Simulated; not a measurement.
input.yaml

```yaml
crystal:
  lattice:
    - [3.8836482147, 0.0, 0.0]
    - [-1.9418241073, 3.3633380133, 0.0]
    - [0.0, 0.0, 2.3487690631]
  atoms:
    - { symbol: Ni, position: [1.0, 1.0, 1.0], spin: 0.58 }
    - { symbol: Ni, position: [0.3333333333, 0.6666666667, 0.5], spin: 0.616 }
    - { symbol: Ni, position: [0.6666666667, 0.3333333333, 0.5], spin: 0.616 }
hamiltonian:
  xc: lda
  pseudopotentials:
    kind: paw
    paw:
      Ni: "pseudopotentials/Ni.paw"
basis:
  ecutwfc: 420
  fft_grid_basis: typed
kpoints:
  mp_grid: { grid: [12, 12, 18], shift: [0, 0, 0] }
magnetization:
  spin_polarized: true
scf:
  occupations: { method: fermi_dirac, width: 0.05 }
```

and its output:

```
Warning: the record states the generating functional pbe (its physics header spells it `PBE`), which answers neither for hamiltonian.xc's functional nor for the lda family's — results may be inconsistent (PPs are generated against a specific XC)
Engine: dft, x86_64-unknown-linux-gnu
Pseudopotentials: kind: paw
Pseudopotential: Ni, paw, valence charge 18, recommended cutoff 420 eV (normal) 
Functional definition: SPW92
  exchange = slater_x
  correlation = pw_c
Crystal: 3 atoms, lattice volume = 30.680 Å³
Basis set: ecut = 420 eV, 619 PW (Γ)
Bands: 34, of which v1, the nominal top of the filled ones, is band 27 counted from 1 (26 counted from 0)
Symmetry: 24 space group operations
Space group: P6/mmm (ITA 191), of the structure as read, at distance tolerance 3.1e-5 Å
Magnetic group: BNS 191.233 (UNI 1463), of the structure as read, at distance tolerance 3.1e-5 Å
k-points: 190 of 2592
Non-local potential: Ni, projectors of the file, l = 0: 3, l = 1: 2, l = 2: 3, l = 3: 1
PAW form: soft (Blöchl's): semilocal exchange-correlation on the pseudo side does not see the compensation charge
PAW frozen core: Ni, regenerated for the run's functional, and the local potential with it (the file was generated under x = pbe(κ = 0.804, μ = 0.2195149727645171), c = pbe(β = 0.06672455060314922))
PAW one-centre angular grid: Ni, 590 points (default); XC on 64 Gauss nodes
Initial density: superposition of atomic densities (chi_scale 0.1, normalization cell)
Starting moments: Σ|m| = 1.812 μB on 3 of 3 sites
Initial wavefunctions: pseudopotential atomic-orbital guess
Functional: x = slater, c = lda
SCF iter   1: F=—  HF=-17317.170653 eV  |F-HF|=—  |Δ(HF+E_count)|=         —  Δρ=1.04e-1 (↑2.35e-2 ↓1.04e-1)  dr2=2.73e0  dr2_m=5.06e-1  M=2.269 μB ∫|m|=2.357 μB  β_m=0.30  ethr=3.10e-3  ⟨swp⟩=5.6  Hψ=43058  notcnv=0  defer=52
Mixer restart at iter 1: flushing history
SCF iter   2: F=—  HF=-17316.590461 eV  |F-HF|=—  |Δ(HF+E_count)|=   5.80e-1  Δρ=2.81e-2 (↑2.81e-2 ↓2.37e-2)  dr2=3.47e-2  dr2_m=1.57e-1  M=2.116 μB ∫|m|=2.227 μB  β_m=0.32  ethr=3.10e-3  ⟨swp⟩=2.4  Hψ=22613  notcnv=0  defer=358
SCF iter   3: F=—  HF=-17317.768501 eV  |F-HF|=—  |Δ(HF+E_count)|=    1.18e0  Δρ=2.33e-2 (↑2.33e-2 ↓7.92e-3)  dr2=6.90e-2  dr2_m=4.13e-2  M=2.027 μB ∫|m|=2.151 μB  β_m=0.54  ethr=6.42e-5  ⟨swp⟩=2.2  Hψ=24530  notcnv=0  defer=365
SCF iter   4: F=—  HF=-17319.373396 eV  |F-HF|=—  |Δ(HF+E_count)|=    1.60e0  Δρ=1.96e-2 (↑1.20e-2 ↓1.96e-2)  dr2=1.77e-1  dr2_m=6.08e-3  M=1.846 μB ∫|m|=1.994 μB  β_m=0.77  ethr=6.42e-5  ⟨swp⟩=3.0  Hψ=26073  notcnv=0  defer=363
SCF iter   5: F=—  HF=-17319.719031 eV  |F-HF|=—  |Δ(HF+E_count)|=   3.46e-1  Δρ=6.65e-3 (↑3.71e-3 ↓6.65e-3)  dr2=1.95e-2  dr2_m=7.99e-4  M=1.756 μB ∫|m|=1.908 μB  β_m=0.88  ethr=6.42e-5  ⟨swp⟩=2.4  Hψ=24345  notcnv=0  defer=378
SCF iter   6: F=—  HF=-17319.743435 eV  |F-HF|=—  |Δ(HF+E_count)|=   2.44e-2  Δρ=6.39e-3 (↑2.41e-3 ↓6.39e-3)  dr2=1.80e-2  dr2_m=1.16e-3  M=1.738 μB ∫|m|=1.892 μB  β_m=0.54  ethr=3.60e-5  ⟨swp⟩=2.1  Hψ=21911  notcnv=0  defer=427
SCF iter   7: F=—  HF=-17319.740534 eV  |F-HF|=—  |Δ(HF+E_count)|=   2.90e-3  Δρ=1.01e-3 (↑3.89e-4 ↓1.01e-3)  dr2=2.91e-4  dr2_m=7.19e-5  M=1.737 μB ∫|m|=1.890 μB  β_m=0.77  ethr=3.34e-5  ⟨swp⟩=2.0  Hψ=15451  notcnv=0  defer=428
SCF iter   8: F=—  HF=-17319.743233 eV  |F-HF|=—  |Δ(HF+E_count)|=   2.70e-3  Δρ=8.25e-4 (↑3.31e-4 ↓8.25e-4)  dr2=2.16e-4  dr2_m=2.37e-5  M=1.727 μB ∫|m|=1.880 μB  β_m=0.75  ethr=5.40e-7  ⟨swp⟩=2.0  Hψ=18618  notcnv=0  defer=428
SCF iter   9: F=—  HF=-17319.743330 eV  |F-HF|=—  |Δ(HF+E_count)|=   9.75e-5  Δρ=2.39e-4 (↑5.74e-5 ↓2.39e-4)  dr2=1.70e-5  dr2_m=2.67e-6  M=1.726 μB ∫|m|=1.878 μB  β_m=0.86  ethr=4.00e-7  ⟨swp⟩=2.0  Hψ=18040  notcnv=0  defer=428
SCF iter  10: F=—  HF=-17319.743334 eV  |F-HF|=—  |Δ(HF+E_count)|=   3.89e-6  Δρ=3.58e-5 (↑1.17e-5 ↓3.58e-5)  dr2=4.26e-7  dr2_m=6.59e-8  M=1.725 μB ∫|m|=1.878 μB  β_m=0.87  ethr=3.14e-8  ⟨swp⟩=2.0  Hψ=18457  notcnv=0  defer=428
SCF iter  11: F=—  HF=-17319.743334 eV  |F-HF|=—  |Δ(HF+E_count)|=   8.33e-8  Δρ=6.27e-6 (↑3.06e-6 ↓6.27e-6)  dr2=1.32e-8  dr2_m=2.98e-9  M=1.725 μB ∫|m|=1.878 μB  β_m=0.78  ethr=7.89e-10  ⟨swp⟩=2.1  Hψ=20199  notcnv=0  defer=428
SCF iter  12: F=—  HF=-17319.743334 eV  |F-HF|=—  |Δ(HF+E_count)|=   5.12e-9  Δρ=6.92e-6 (↑1.56e-6 ↓6.92e-6)  dr2=1.72e-8  dr2_m=2.17e-9  M=1.725 μB ∫|m|=1.878 μB  β_m=0.78  ethr=2.45e-11  ⟨swp⟩=2.0  Hψ=21460  notcnv=0  defer=428
SCF iter  13: F=-17319.743334 eV  HF=-17319.743334 eV  |F-HF|=6.12e-8  |Δ(HF+E_count)|=   3.15e-9  Δρ=1.25e-5 (↑3.01e-6 ↓1.25e-5)  dr2=6.54e-8  dr2_m=6.51e-9  M=1.725 μB ∫|m|=1.878 μB  ethr=2.45e-11  ⟨swp⟩=1.3  Hψ=27730  notcnv=0
SCF 1 converged in 13 iterations: F = -17319.743334 eV  dr2 = 6.54e-8
SCF converged after 13 iterations
Magnetization: 1.7251 μB (27.8625 up, 26.1375 down)
Absolute magnetization: 1.8795 μB (∫|ρ↑−ρ↓|, with the PAW one-centre terms)
Spin contamination: 0.0107 ħ² per cell (⟨S²⟩ above its minimum at these occupations)
Per-site moments (μB) at R_I (Å): [(0.5723744750097457, 0.96886723852875), (0.611854492998318, 0.9249179536564388), (0.6118544929983181, 0.9249179536564388)]
Free energy (F): -17319.743334 eV
Harris-Foulkes:  -17319.743334 eV  (|F-HF|=6.12e-8)
Internal energy: -17319.694198 eV  (E = F + TS)
E sigma→0 (E₀):  -17319.718766 eV
Entropy (-TS):   -0.049136 eV (-16.379 meV/atom)
Fermi energy:    19.151518 eV
--- Per-component energies (eV) ---
  E_band       = -792.476077
  E_kinetic    = 853.314719
  E_local      = -10041.296353  (includes V_loc(G=0)·N_el)
  E_nonlocal   = 1915.796787
  E_hartree    = 4192.596737
  E_xc         = -255.661912
  E_vxc        = -330.997840  (∫ρ·V_xc dr)
  E_paw        = -4688.312083  (= ΣΔE_a)
  E_vpaw       = -1574.486012  (= ΣTr[D̂ρ^β])
  E_aug_tail   = 0.001187  (compensation charges beyond the density's cutoff)
  E_ewald      = -9297.435640
  E_core_change = 1.302361  (= ΣΔE_core)
  E_smearing   = -0.049136  (= −TS)
  E_closure    = -0.000000  (closes the sum)
  Σ components = -17319.743334   (vs F -17319.743334, Δ=0.00e0)
```

The run behind this (3 atoms in its input) needed 18 s (wall time) on 2 threads (processor not recorded). The program was a development build.
